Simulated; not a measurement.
**What strain does to Li₂O (antifluorite)**

Li₂O (antifluorite), relaxed with r2SCAN in a PAW code. The symmetry is Fm-3m (No. 225, cubic); conventional cell a = 4.573 Å, 7.97 Å³ an atom. Around O lie 8 Li at 1.98 Å; around Li lie 4 O at 1.98 Å.

The axes x, y and z are those of this cell:
```
CELL_PARAMETERS angstrom
0.00000 2.28637 2.28637
2.28637 0.00000 2.28637
2.28637 2.28637 0.00000
ATOMIC_POSITIONS crystal
O 0.00000 0.00000 0.00000
Li 0.25000 0.25000 0.25000
Li 0.75000 0.75000 0.75000
```

Unstrained: The PBE gap is indirect, 5.050 eV (Γ to X), below the direct gap of 5.493 eV at Γ. r2SCAN gives an indirect gap of 5.767 eV, from Γ to X; the least direct gap is 6.204 eV at Γ. The HSE06 gap is indirect, 6.654 eV (Γ to X), below the direct gap of 7.161 eV at Γ. Meshes: PBE 10×10×10, r2SCAN 10×10×10, HSE06 6×6×6. Strains are changes of length per length. After each strain the atoms were relaxed again with r2SCAN within the symmetry that the strain leaves, so tilts or polar shifts that break it weren't tested; points keep the names that they have in the unstrained zone. No spin polarisation and no zero-point or thermal motion.

Changes of the least gap in eV (an overlap counts as a negative gap):
```
                                                       strain  volume change (%)  space group     PBE  r2SCAN   HSE06  energy rise, r2SCAN (meV/atom)
                           biaxial +2.22 % in x and y, z held               +4.5       I4/mmm  -0.168  -0.177  -0.189                             5.6
epitaxial -2.31 % in the xy plane, free normal strain +0.51 %               -4.1       I4/mmm  +0.015  +0.023  +0.031                             6.5
                            isotropic -0.34 % on every length               -1.0        Fm-3m  +0.020  +0.022  +0.024                             0.2
```

Biaxial +2.22 % in x and y, z held. HSE06: the gap goes from 6.654 to 6.465 eV (-0.189 eV); with r2SCAN the top three valence levels at Γ, degenerate before, become 1+2 from the top over 63 meV. Stress change with r2SCAN, compression positive: xx -4.89, yy -4.89, zz -0.78 GPa.

Epitaxial -2.31 % in the xy plane, free normal strain +0.51 %. HSE06: the gap goes from 6.654 to 6.685 eV (+0.031 eV); with r2SCAN the top three valence levels at Γ, degenerate before, become 2+1 from the top over 97 meV. Stress change with r2SCAN, compression positive: xx +5.91, yy +5.91, zz -0.04 GPa.

Isotropic -0.34 % on every length. HSE06: the gap goes from 6.654 to 6.678 eV (+0.024 eV). Stress change with r2SCAN, compression positive: xx +0.91, yy +0.91, zz +0.91 GPa. For HSE06, dE_g/d ln V = -2.4 eV over this step.

The meshes of the hybrids are coarse, so their gaps aren't converged to the digits shown.

The splittings at Γ are without spin-orbit coupling, which regroups them where it is of like size or larger.

Wall time of the runs with 3 atoms in the input: PBE single point (4 runs), 0.49 to 1.2 s each; r2SCAN single point (4 runs), 0.84 to 2.6 s each; HSE06 single point (4 runs), 9.3 to 34 s each. They ran on 2 to 4 threads (processor not recorded). This isn't a like-for-like benchmark. The program was a development build.
